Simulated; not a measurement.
## Settings compared: Ni3Pb2Se2

input.yaml:

```yaml
crystal:
  lattice:
    - [2.896643, -1.672375, -4.730192]
    - [0.0, 3.34476, -4.730192]
    - [2.896643, 1.672375, 4.730192]
  atoms:
    - { symbol: Pb, position: [0.0, 0.0, 0.0] }
    - { symbol: Pb, position: [0.5, 0.5, 0.5] }
    - { symbol: Ni, position: [0.5, 0.0, 0.5] }
    - { symbol: Ni, position: [0.0, 0.5, 0.5] }
    - { symbol: Ni, position: [0.0, 0.0, 0.5] }
    - { symbol: Se, position: [0.285, 0.285, 0.855] }
    - { symbol: Se, position: [0.715, 0.715, 0.145] }
  symmetry: { tolerance: 0.0003 }
kpoints:
  mp_grid: { grid: [4, 4, 4], shift: [0, 0, 0] }
magnetization:
  spin_polarized: false
scf:
  occupations: { method: gaussian, width: 0.0231 }
hamiltonian:
  pseudopotentials: { kind: paw }
  xc: pbe
basis:
  ecutwfc: 420
output:
  forces: true
  stress: true
  eigenvalues: true
relax:
  max_steps: 40
  cell: {}
```

The command:

```bash
dft run input.yaml --threads 1 --pin off --max-ram 2560MiB --backend cpu --events-out ev --progress --plain --runs-dir out
```

Origin of the cell: a known structure type with other elements, at an estimated volume, so it need not be a known compound.

Output of this run (shortened):

```
SCF iter   1: F=—  HF=-52271.665142 eV  Δρ=5.52e-3  dr2=3.36e-2  defer=8
SCF iter   2: F=—  HF=-52271.663732 eV  Δρ=1.85e-3  dr2=5.51e-3  defer=58
SCF iter   3: F=—  HF=-52271.663232 eV  Δρ=8.44e-4  dr2=1.53e-3  defer=58
SCF iter   4: F=—  HF=-52271.663094 eV  Δρ=1.85e-4  dr2=1.34e-4  defer=58
SCF iter   5: F=—  HF=-52271.663069 eV  Δρ=8.00e-5  dr2=1.24e-5  defer=58
SCF iter   6: F=—  HF=-52271.663057 eV  Δρ=2.98e-5  dr2=1.74e-6  defer=58
SCF iter   7: F=—  HF=-52271.663057 eV  Δρ=1.14e-5  dr2=1.98e-7  defer=58
SCF iter   8: F=-52271.663057 eV  HF=-52271.663057 eV  Δρ=4.69e-6  dr2=2.65e-8
relax step   1: F+E_penalty+E_count = -52271.663057 eV  Δ(F+E_penalty+E_count) = +0.000e0 eV  max|allowed force component| = 1.077e0 eV/Å  Δτ_max = 0.0000 Å  P = -2.602 GPa  Ω = 137.486 Å³  ( […]
relax step   2: F+E_penalty+E_count = -52271.820892 eV  Δ(F+E_penalty+E_count) = -1.578e-1 eV  max|allowed force component| = 1.148e-1 eV/Å  Δτ_max = 0.1119 Å  P = -1.168 GPa  Ω = 138.831 Å³ […]
relax step   3: F+E_penalty+E_count = -52271.828305 eV  Δ(F+E_penalty+E_count) = -7.413e-3 eV  max|allowed force component| = 4.689e-2 eV/Å  Δτ_max = 0.0030 Å  P = +0.339 GPa  Ω = 136.090 Å³ […]
relax step   4: F+E_penalty+E_count = -52271.828909 eV  Δ(F+E_penalty+E_count) = -6.045e-4 eV  max|allowed force component| = 5.131e-3 eV/Å  Δτ_max = 0.0017 Å  P = -0.010 GPa  Ω = 136.608 Å³ […]
relax step   5: F+E_penalty+E_count = -52271.828930 eV  Δ(F+E_penalty+E_count) = -2.108e-5 eV  max|allowed force component| = 4.359e-3 eV/Å  Δτ_max = 0.0001 Å  P = -0.009 GPa  Ω = 136.610 Å³ […]
relax step   6: F+E_penalty+E_count = -52271.828702 eV  Δ(F+E_penalty+E_count) = +2.285e-4 eV  max|allowed force component| = 4.415e-3 eV/Å  Δτ_max = 0.0000 Å  P = -0.005 GPa  Ω = 136.610 Å³  stress off target by 3.86e-2 GPa […]
SCF 6 converged in 8 iterations: F = -52271.828702 eV  dr2 = 4.43e-11
basis re-selected at this cell: Δ(F+E_penalty+E_count) = +2.285e-4 eV, ΔP = +0.004 GPa vs the last step (what re-selecting the basis moved, of the pressure what is left beyond the Pulay corre […]
SCF converged after 8 iterations
Free energy (F): -52271.828702 eV
Harris-Foulkes:  -52271.828702 eV  (|F-HF|=5.09e-11)
Internal energy: -52271.827030 eV  (E = F + TS)
E sigma→0 (E₀):  -52271.827866 eV
Entropy (-TS):   -0.001672 eV (-0.239 meV/atom)
Fermi energy:    12.403681 eV
--- Per-component energies (eV) ---
  E_band       = -1822.628742
  E_kinetic    = 1669.347588
  E_local      = -20759.313748  (includes V_loc(G=0)·N_el)
  E_nonlocal   = 1438.493183
  E_hartree    = 9231.711069
  E_xc         = -902.554444
  E_vxc        = -787.153826  (∫ρ·V_xc dr)
  E_paw        = -29544.982811  (= ΣΔE_a)
  E_vpaw       = -1847.425375  (= ΣTr[D̂ρ^β])
  E_aug_tail   = 0.000286  (compensation charges beyond the density's cutoff)
  E_ewald      = -13404.528151
  E_smearing   = -0.001672  (= −TS)
  Σ components = -52271.828702   (vs F -52271.828702, Δ=0.00e0)
--- Forces (eV/Å), atoms counted from 1 ---
  atom   1  Pb     0.000000     0.000000     0.000000
  atom   2  Pb    -0.000000    -0.000000    -0.000000
  atom   3  Ni    -0.000000     0.000000     0.000000
  atom   4  Ni     0.000000     0.000000     0.000000
  atom   5  Ni     0.000000    -0.000000     0.000000
  atom   6  Se    -0.004415    -0.002549    -0.001802
  atom   7  Se     0.004415     0.002549     0.001802
  max |Σ_I F_I| component: 8.67e-19 eV/Å
--- Stress (GPa, compression-positive) ---
       -0.022039      -0.019124      -0.013523
       -0.019124       0.000044      -0.007807
       -0.013523      -0.007807       0.005564
  P = ⅓ Tr σ = -0.0055 GPa (-0.055 kbar)
--- Relaxed structure (5 steps of the walk, 5 accepted, 1 SCFs on fresh bases) ---
  F+E_penalty+E_count = -52271.828702 eV   max|allowed force component| = 4.415e-3 eV/Å   (the final SCF, on the basis selected at the relaxed cell)
  cell:  # Å, volume = 136.6096 Å³
    - [2.847395, -1.643943, -4.649778]
    - [2.521e-13, 3.287890, -4.649776]
    - [3.022321, 1.744936, 4.721191]
  atoms:
    - { symbol: Pb, position: [4.245e-19, -1.894e-19, 2.384e-19] }
    - { symbol: Pb, position: [0.5, 0.500000, 0.5] }
    - { symbol: Ni, position: [0.500000, 3.989e-17, 0.500000] }
    - { symbol: Ni, position: [-5.767e-17, 0.500000, 0.500000] }
    - { symbol: Ni, position: [0.0, 0.0, 0.5] }
    - { symbol: Se, position: [0.277453, 0.277453, 0.832359] }
    - { symbol: Se, position: [0.722547, 0.722547, 0.167641] }
```

The same input was run again with these changes:

1. `basis.ecutwfc` 420 → "33.1 Ry"; `hamiltonian.hubbard` default → { sites: [{ species: Ni, l: d, u_eff: 6.0 }], double_counting: fll }
2. `scf.occupations.width` 0.0231 → 0.2; `basis.ecutwfc` 420 → "600 eV"
3. `scf.lower_state_search` default → "off"
4. `scf.convergence.dr2_threshold` default → 1.0e-14; `scf.max_iter` default → 50

```tsv
run	end	SCF iterations	volume (Å³/atom)	max force component (eV/Å)	moment (μB)	ΔE(σ→0) (meV/atom)
base	converged	43	19.52	0.004	–	0
1	converged	53	19.60	0.000	–	–
2	converged	41	19.51	0.000	–	-1.90
3	converged	43	19.52	0.004	–	0.00
4	converged	84	19.52	0.004	–	0.00
```

Energies are compared only where functional, datasets, charge and starting cell are the same.

Caveats of the base run: no spin polarisation, so a magnetic state may lie lower; no spin-orbit coupling, though heavy elements are present; the k mesh is coarse if the cell is a metal; the relaxation held the start's symmetry, so the end may be a saddle point.

Run 2: wide smearing.

Time of the base run: 26 s on 1 thread of Intel(R) Xeon(R) 6975P-C (Granite Rapids) (shared host), peak memory 0.56 GiB, from the program's own first density.
